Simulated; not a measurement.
## WO2 under strain: Electrostatic potentials at the O nuclei

Cell: a measured structure from the Crystallography Open Database (COD), relaxed with PBE at fixed cell and then changed (z stretched by 1 %, ions relaxed).

```
CELL_PARAMETERS angstrom
5.57690 0.00000 0.00000
0.00000 4.89860 0.00000
-2.89005 0.00000 4.92037
ATOMIC_POSITIONS crystal
W 0.23030 0.99363 0.01374
W 0.76970 0.49363 0.48626
W 0.76970 0.00637 0.98626
W 0.23030 0.50637 0.51374
O 0.11301 0.22065 0.23390
O 0.88699 0.72065 0.26610
O 0.88699 0.77935 0.76610
O 0.11301 0.27935 0.73390
O 0.39112 0.69984 0.29801
O 0.60888 0.19984 0.20199
O 0.60888 0.30016 0.70199
O 0.39112 0.80016 0.79801
```

Atoms are numbered from 1 in the order listed; like atoms form one site, named after its first atom.

Level of theory: DFT, PBE, plane waves and PAW, scalar-relativistic, collinear spin, 420 eV cutoff, Γ-centred 8×8×8 k-points, Fermi–Dirac smearing 0.05 eV. Start moments as typed (μB): 2 on each W, none on the rest.

The potential at a nucleus is that of all electrons and the other nuclei. A higher potential binds the core electrons more strongly, so differences between sites of one element are the initial-state part of core-level shifts.

Q: Rank the O sites by the potential at the nucleus, lowest first, and give each against the lowest.
A. atom 9: 3 W at 2.01–2.08 Å; also 1 W at 3.34 Å
B. atom 5: 3 W at 1.97–2.02 Å; also 1 W at 3.21 Å

A: A (0.00 V), B (0.34 V).

The start moments die out, and the run ends without spin.

Run time: the run behind this (12 atoms in its input) took 2.5 min on 4 threads of Intel Xeon Platinum 8259CL (Skylake/Cascade Lake), with a peak memory of 2.7 GiB. Launch command: `dft run input.yaml --threads 4 --pin off --max-ram 8192MiB --backend cpu --events-out ev --progress --plain --runs-dir out`. The host was shared, and the program was a development build.
